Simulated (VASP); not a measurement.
# CNHO: convergence, constrained molecular dynamics

CNHO, molecule in box, 4 atoms in the cell. PBE, constrained or biased molecular dynamics; PAW potentials N, C, O, H (PBE set). VASP 6.6.1.

Wanted: energy drift within 1 meV/atom/ps; energy fluctuation within 1 meV/atom.

Held coordinates: all bonds to hydrogen; Force field (from an earlier run): trained on the fly.

POSCAR:
```
HCNO
   1.00000000000000
     9.0000000000000000    0.0000000000000000    0.0000000000000000
     0.0000000000000000    8.0000000000000000    0.0000000000000000
     0.0000000000000000    0.0000000000000000    8.0000000000000000
  N               C               O               H
     1     1     1     1
Direct
     0.5609979536634562    0.4445618482024415    0.4450456742260708
     0.4500158675426580    0.5013014395370834    0.5119492377059178
     0.3333404773234870    0.5494922477828657    0.5594468337525831
     0.6651457014704021    0.4471444644776030    0.4933582543154281
```

## Time step (fs)

| Time step (fs) | Energy drift (meV/atom/ps) | Energy fluctuation (meV/atom) | Time (s) |
|---|---|---|---|
| 4 | 2.0 | 8.2 | 1.6 |
| 3 | 0.0 | 0.6 | 1.6 |
| 2 | 0.0 | 0.2 | 2.1 |
| 1.5 | 0.0 | 0.1 | 2.9 |
| 1 | 0.0 | 0.0 | 3.4 |
| 0.5 (reference) | 0.0 | 0.0 | 5.9 |

## Question

The rows run from the loosest to the tightest. For each series: choose the loosest value from which every tighter one stays within half of the tolerance.

## Answer

- Time step (fs): 2

## All choices together

| Input | Energy drift (meV/atom/ps) | Energy fluctuation (meV/atom) | Time (s) |
|---|---|---|---|
| no constraints at a long step (naive) | no result | no result | 0.8 |
| chosen settings | 0.0 | 0.2 | 2.1 |
| reference settings throughout | 0.0 | 0.0 | 5.9 |

The tolerance is met.

## The input

INCAR:
```
SYSTEM = HCNO
ANDERSEN_PROB= 0.0          
ENCUT    = 400            ! plane-wave cutoff, eV
IBRION   = 0              ! ionic algorithm
ISIF     = 2              ! what is computed and relaxed
ISMEAR   = 0              ! smearing method
ISYM     = 0            
LCHARG   = .False.        ! write CHGCAR
LWAVE    = .False.        ! write WAVECAR
MDALGO   = 1            
ML_LMLFF = .True.       
ML_MODE  = run          
ML_OUTBLOCK= 10           
NSW      = 5000           ! ionic steps
NWRITE   = 0            
POTIM    = 2.0            ! step
PREC     = Normal         ! precision mode
RANDOM_SEED= 516885 0 0   
SHAKETOL = 1E-6         
SIGMA    = 0.05           ! smearing width, eV
TEBEG    = 300           
```

KPOINTS:
```
k-points
0
Gamma
  1 1 1
```

ICONST:
```
R 1 4 0
```

Commands:
```
cat potpaw_PBE.64/N/POTCAR potpaw_PBE.64/C/POTCAR potpaw_PBE.64/O/POTCAR potpaw_PBE.64/H/POTCAR > POTCAR
cp ../ML_FF ML_FF
cp ../POSCAR.min POSCAR
mpirun -np 4 vasp_gam > vasp.out
```

Limits: ML_FF is the force field of an earlier training run on this subject; POSCAR.min is its relaxed minimum; no thermostat acts, so the chosen run averages 241 K and not 300 K; forces come from a force field fitted to DFT on this subject alone.

The chosen input took VASP 6.6.1 2.1 s on 4 cores (Intel Xeon 6975P-C (Granite Rapids)), a shared host.
